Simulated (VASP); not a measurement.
**NdCoO3: single point with PBE+U**

The system is NdCoO3.

```
Nd Co O
1.0
     3.77000    0.00000    0.00000
     0.00000    3.77000    0.00000
     0.00000    0.00000    3.77000
Nd Co O
1 1 3
Cartesian
  0.0000 0.0000 0.0000
  1.8850 1.8850 1.8850
  0.0000 1.8850 1.8850
  1.8850 1.8850 0.0000
  1.8850 0.0000 1.8850
```

Measurements of this composition are mostly on another form, of space group No. 62.

- Program: VASP 6.6.1
- Task: single point
- Functional: PBE
- Potentials or basis: VASP PAW PBE potentials, release 64 (Nd, Co, O)
- Cutoff: 520 eV
- k mesh: 5 × 5 × 5
- Occupations: gaussian, width 0.05 eV
- Spin: collinear spin, random start
- Starting moments: [-2.35, -0.43, 0.0, 0.0, 0.0] μB
- Hubbard terms: Co d U = 2 eV, Nd f U = 2 eV

* Pressure: 2.0 GPa
* Band gap on the k mesh: none (metal or under the smearing width)
* Net moment: -2.01 μB per cell
* Site moments: Nd -2.95; Co +1.10; O +0.02 μB
* Valence electrons inside the program's atomic spheres: Nd 10.98; Co 8.44; O 5.02

Levels at points of the mesh, in eV from the Fermi level:
Spin up:
```
           k point  band 17  band 18  band 19  band 20  band 21  band 22  band 23  band 24
(0.00, 0.00, 0.00)    -1.31    -1.31    -1.31    -1.28    -1.27     3.05     3.05     3.65
```
Spin down:
| k point | band 19 | band 20 | band 21 | band 22 | band 23 | band 24 |
| --- | --- | --- | --- | --- | --- | --- |
| (0.00, 0.00, 0.00) | -1.35 | -0.98 | 0.09 | 0.09 | 0.09 | 0.80 |

Eigenvalues of the final occupation matrices:
```
    site  spin  trace                         eigenvalues
site 1 f     1   0.06  0.00 0.00 0.00 0.00 0.02 0.02 0.02
site 1 f     2   3.13  0.03 0.03 0.03 0.69 0.69 0.69 0.97
site 2 d     1   4.23            0.65 0.65 0.98 0.98 0.98
site 2 d     2   3.13            0.33 0.33 0.82 0.82 0.82
```

Wall time 88 s on 1 thread of Intel(R) Xeon(R) 6975P-C (Granite Rapids), on a shared host, peak memory 0.18 GiB.

Caveat: the magnetic or orbital state may not be the lowest; spin-orbit coupling is left out, which moves the levels of the heavy elements; a cell with one magnetic atom can't hold antiferromagnetic order, which such compounds often take. The state reached can hang on the start; a lower one may exist.
